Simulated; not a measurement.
**Strain and the gap of AlAs (zincblende)**

AlAs built on the zincblende prototype, relaxed with r2SCAN. Space group F-43m (No. 216), cubic; a = 5.678 Å in the conventional setting, 22.88 Å³ an atom. Al has 4 As at 2.46 Å; As has 4 Al at 2.46 Å.

The axes x, y and z are those of this cell:
```
Al As
1.0
     0.00000    2.83892    2.83892
     2.83892    0.00000    2.83892
     2.83892    2.83892    0.00000
Al As
1 1
Direct
  0.00000 0.00000 0.00000
  0.25000 0.25000 0.25000
```

Unstrained: The PBE gap is indirect, 1.460 eV (Γ to X), below the direct gap of 1.983 eV at Γ. The r2SCAN gap is indirect, 1.815 eV (Γ to X), below the direct gap of 2.631 eV at Γ. HSE06 gives an indirect gap of 2.093 eV, from Γ to X; the least direct gap is 2.875 eV at Γ. Meshes: PBE 8×8×8, r2SCAN 8×8×8, HSE06 6×6×6. Strains are changes of length per length, and xy shears are angles. After each strain the atoms were relaxed again with r2SCAN within the symmetry that the strain leaves, so tilts or polar shifts that break it weren't tested; points keep the names that they have in the unstrained zone. Calculated for a static, non-magnetic cell.

Changes of the least gap in eV (an overlap counts as a negative gap):
```tsv
strain	volume change (%)	space group	PBE	r2SCAN	HSE06	G0W0@PBE (mesh)	energy rise, r2SCAN (meV/atom)
xy shear, engineering strain (angle) -1.0 %	0.0	Imm2	-0.047	-0.050	-0.049	-0.05	0.4
epitaxial +2.0 % in the xy plane, free normal strain -1.94 %	+2.0	I-4m2	-0.204	-0.223	-0.218	-0.23	6.5
epitaxial +1.0 % in the xy plane, free normal strain -0.96 %	+1.0	I-4m2	-0.105	-0.115	-0.112	-0.11	1.7
epitaxial +5.0 % in the plane normal to [111], free normal strain -2.17 %	+7.9	R3m	-0.440	-0.365	-0.365	-0.36	55.7
isotropic +5.0 % on every length	+15.8	F-43m	-0.572	-0.380	-0.440	-0.44	104.0
```
Unstrained, G0W0@PBE with 190 empty bands, a screening cutoff of 150 eV and a 4×4×4 mesh gives 2.08 eV on its mesh; the band count follows the volume. G0W0 values are finite-basis, finite-mesh values.

Xy shear, engineering strain (angle) -1.0 %. HSE06: the gap goes from 2.093 to 2.044 eV (-0.049 eV); with r2SCAN the top three valence levels at Γ, degenerate before, become 1+1+1 from the top over 84 meV. Stress change with r2SCAN, compression positive: xx 0.00, yy 0.00, zz 0.00, xy +0.58 GPa.

Epitaxial +2.0 % in the xy plane, free normal strain -1.94 %. HSE06: the gap goes from 2.093 to 1.875 eV (-0.218 eV); with r2SCAN the top three valence levels at Γ, degenerate before, become 1+2 from the top over 187 meV. Stress change with r2SCAN, compression positive: xx -2.24, yy -2.24, zz 0.00 GPa.

Epitaxial +1.0 % in the xy plane, free normal strain -0.96 %. HSE06: the gap goes from 2.093 to 1.981 eV (-0.112 eV); with r2SCAN the top three valence levels at Γ, degenerate before, become 1+2 from the top over 96 meV. Stress change with r2SCAN, compression positive: xx -1.16, yy -1.16, zz 0.00 GPa.

Epitaxial +5.0 % in the plane normal to [111], free normal strain -2.17 %. PBE: the gap goes from 1.460 to 1.020 eV (-0.440 eV); it turns from indirect (Γ → X) to direct (Γ). HSE06: the gap goes from 2.093 to 1.728 eV (-0.365 eV); the edges move from Γ → X to Γ → L [(-1/2, -1/2, -1/2)]; with r2SCAN the top three valence levels at Γ, degenerate before, become 1+2 from the top over 413 meV. Stress change with r2SCAN, compression positive: xx -4.80, yy -4.80, zz -4.80, xy +2.40, xz +2.40, yz +2.40 GPa.

Isotropic +5.0 % on every length. HSE06: the gap goes from 2.093 to 1.653 eV (-0.440 eV); it turns from indirect (Γ → X) to direct (Γ). Stress change with r2SCAN, compression positive: xx -8.11, yy -8.11, zz -8.11 GPa.

The runs are scalar-relativistic, without spin-orbit coupling.

The meshes of the hybrids are coarse, so their gaps aren't converged to the digits shown.

The splittings at Γ are without spin-orbit coupling, which regroups them where it is of like size or larger.

Time and hardware: 24 timed runs behind this (inputs of 2 atoms) took 0.83 to 45 s of wall time each (median 11 s), on 4 threads of Arm Neoverse V1. Among them: PBE single point (6 runs), 0.83 to 2 s each; r2SCAN single point (6 runs), 1.8 to 3.9 s each; HSE06 single point (6 runs), 28 to 39 s each. Launch command: `dft run input.yaml --threads 4 --pin off --max-ram 4608MiB --backend cpu --events-out ev --progress --plain --runs-dir out`. Each time covers all that its run computed. The hosts were shared, and the program was a development build.
